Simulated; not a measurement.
All numbers below come from an electronic-structure code, DFT PBE, scalar-relativistic, plane waves, PAW. Settings: cutoff 420 eV, Γ-centred meshes spaced at most about 0.3 Å⁻¹, and about 0.25 Å⁻¹ or finer for metals (2π included), Gaussian smearing. No spin polarisation in the final relaxations.

These are static total energies at zero pressure. All come from trial cells, and lower structures may exist.

Question: Which of these relaxed structures of Ru₂C is the lowest in energy?
1.

Space group P-3m1 (No. 164). a = 2.812 Å, b = 2.812 Å, c = 4.986 Å, α = 90.00°, β = 90.00°, γ = 120.00°
```csv
atom,site,symmetry,x,y,z
Ru,2d,3m.,0.6667,0.3333,0.2363
C,1b,-3m.,0.0000,0.0000,0.5000
```

2.

Space group R-3m:H (No. 166). a = 2.905 Å, b = 2.905 Å, c = 13.977 Å, α = 90.00°, β = 90.00°, γ = 120.00°
| atom | site | symmetry | x | y | z |
| --- | --- | --- | --- | --- | --- |
| Ru | 6c | 3m | 0.3333 | 0.6667 | 0.9114 |
| C | 3a | -3m | 0.0000 | 0.0000 | 0.0000 |

3.

Space group Fm-3m (No. 225). a = 5.197 Å, b = 5.197 Å, c = 5.197 Å, α = 90.00°, β = 90.00°, γ = 90.00°
```json
{"atom": "Ru", "site": "8c", "symmetry": "-43m", "x": "0.2500", "y": "0.7500", "z": "0.7500"}
{"atom": "C", "site": "4a", "symmetry": "m-3m", "x": "0.0000", "y": "0.0000", "z": "0.0000"}
```

4.

Space group P6_3/mmc (No. 194). a = 3.707 Å, b = 3.707 Å, c = 5.870 Å, α = 90.00°, β = 90.00°, γ = 120.00°
| atom | site | symmetry | x | y | z |
| --- | --- | --- | --- | --- | --- |
| Ru | 2d | -6m2 | 0.3333 | 0.6667 | 0.7500 |
| Ru | 2a | -3m. | 0.0000 | 0.0000 | 0.0000 |
| C | 2c | -6m2 | 0.3333 | 0.6667 | 0.2500 |

Answer: 2. It has the anti-cadmium chloride type, space group R-3m (No. 166); the next, 1, with the anti-cadmium iodide type, space group P-3m1 (No. 164), lies 63 meV/atom higher. Counting C atoms around Ru (those within 1.25 times the shortest such distance or 1.15 times the sum of covalent radii), the lowest and the next both have Ru 3. Even the lowest lies +0.44 eV/atom against the elements.

A magnetic state wasn't ruled out in cells without spin, among them P6_3/mmc. Cells relaxed within their symmetry can be saddle points. The R-3m cell of Ru2C came from shaking the P-3m1 one. Some structure types and database cells were kept out of the candidates from the start, so a known form may be missing.

Cost: 4 of the runs behind this (PBE cell relaxation; inputs of 3 to 6 atoms) needed 8.8 to 55 s of wall time each, on one thread of AMD EPYC 9R45 (Zen 5). Launch command: `dft run input.yaml --threads 1 --pin off --max-ram 2560MiB --backend cpu --events-out ev --progress --plain --runs-dir out`. The hosts were shared, so the times are rough. The program was a development build.
